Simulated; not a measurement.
**Bi started on a Ti site and Bi started on a Ti site, 5.50 Å apart on the ideal sites in cubic perovskite SrTiO3, 40 atoms, charge 0**

All numbers come from an electronic-structure code (PAW, plane waves, no spin–orbit coupling) at the single k point (¼, ¼, ¼) without its symmetry partners. The atoms were relaxed with PBEsol in a fixed cell; other functionals are single points on those atoms unless said otherwise. The valence top and gap of the host come from its small cell on a dense mesh, with the band extrema sought between the mesh points, lined up by the mean potential, PBEsol gap 1.85 eV, HSE06 gap 3.37 eV.

Relaxed structure:

```
Sr Bi Ti O
1.0
     7.78282    0.00000    0.00000
     0.00000    7.78282    0.00000
     0.00000    0.00000    7.78282
Sr Bi Ti O
8 2 6 24
Direct
  0.97974 0.99728 0.99798
  0.99194 0.99111 0.49779
  0.97850 0.50765 0.99986
  0.98428 0.48526 0.50402
  0.51179 0.01417 0.00003
  0.52027 0.99486 0.49764
  0.50602 0.50792 0.00020
  0.51927 0.49992 0.48987
  0.24774 0.24970 0.24818
  0.25031 0.74833 0.74690
  0.24072 0.24843 0.74803
  0.24294 0.75068 0.24721
  0.75239 0.24497 0.24304
  0.74091 0.24905 0.74536
  0.74600 0.74553 0.24924
  0.74909 0.74867 0.74883
  0.23154 0.17445 0.97396
  0.28210 0.31326 0.52226
  0.27583 0.81310 0.00391
  0.22595 0.68168 0.49002
  0.78553 0.25483 0.00156
  0.71537 0.24617 0.50630
  0.73147 0.74444 0.99766
  0.77032 0.75769 0.50014
  0.97681 0.23697 0.31079
  0.99820 0.23826 0.72196
  0.99838 0.77366 0.22874
  0.98952 0.76806 0.77345
  0.52076 0.28516 0.21988
  0.50525 0.26100 0.78524
  0.50585 0.73227 0.26628
  0.51076 0.73049 0.71980
  0.27281 0.97654 0.31471
  0.26334 0.00448 0.67954
  0.23507 0.52277 0.17929
  0.23453 0.49165 0.81559
  0.73213 0.00109 0.24180
  0.73736 0.99890 0.75797
  0.77349 0.50511 0.25654
  0.76285 0.50133 0.74523
```

Chemical potentials μ are those of reference phases of the elements at zero temperature by the same functional (the usual solids, diamond for C, grey Sn, and the molecules H2, N2, O2, F2, Cl2, Br2 and S8).

```csv
functional,E(defect) − E(host) − Σ nμ + q·E_VBM (eV),monopole (eV),alignment (eV),formation energy at E_F = VBM (eV),moment (μB),"wall time, shared host"
PBEsol,17.22,0.00,0.00,17.22,0 (no spin),61 s on 8 threads of Platinum 8488C (relaxation)
HSE06,19.15,0.00,0.00,19.15,0 (no spin),54 s on 8 threads of Platinum 8488C
```

HSE06 one-electron levels near the gap (the ten most localised at most), from the host's valence top:

```csv
level (eV),spin,filling,atoms sharing it,element of the atom with most weight
-0.28,both,2.00,15.5,spread
-0.18,both,2.00,17.1,spread
-0.05,both,2.00,20.2,spread
-0.01,both,2.00,16.4,spread
0.04,both,2.00,20.2,spread
0.09,both,2.00,19.5,spread
0.13,both,2.00,9.7,O
0.25,both,2.00,14.3,spread
0.31,both,2.00,14.2,spread
2.60,both,2.00,9.5,Bi
```

The charge may sit partly in a band of the host, at the cell's one k point and not at the band edge; then the formation energy is too high and the charge correction doesn't apply as it stands.

All elements are taken at their own reference at once; growth conditions shift these energies, within the limits that competing phases set.

The ideal cubic host may itself distort, and that gain is in these energies.

One k point and a cell of this size can leave errors of several tenths of an eV in such numbers.

The relaxed structure points to charge disproportionation of the Bi pair. Both Bi atoms remain six-coordinate near their Ti sites, but one oxygen octahedron is clearly expanded and the other contracted. Replacing two Ti⁴⁺ ions in a neutral cell leaves two electrons for the pair. Nominal Bi⁴⁺ would have a half-filled 6s shell, so the distortion suggests that both electrons gather on the larger site, giving approximately Bi³⁺ and Bi⁵⁺, as in the bismuthate perovskites.

The filled HSE06 level at 2.60 eV, high in the gap, fits this picture. It is probably the antibonding combination of Bi 6s with O 2p on the expanded site, where longer bonds weaken the antibonding repulsion and stabilise the pair of electrons. Its spread over several atoms reflects strong covalency, so the oxidation states are formal labels rather than actual ionic charges. Without an open-shell solution for comparison, the calculation does not establish that disproportionation is preferred over two paramagnetic Bi⁴⁺ centres.

Hardware used for the timed runs behind this: 7 to 8 threads of Intel Xeon Platinum 8488C (where recorded). Some machines were shared with other jobs. The program was a development build.
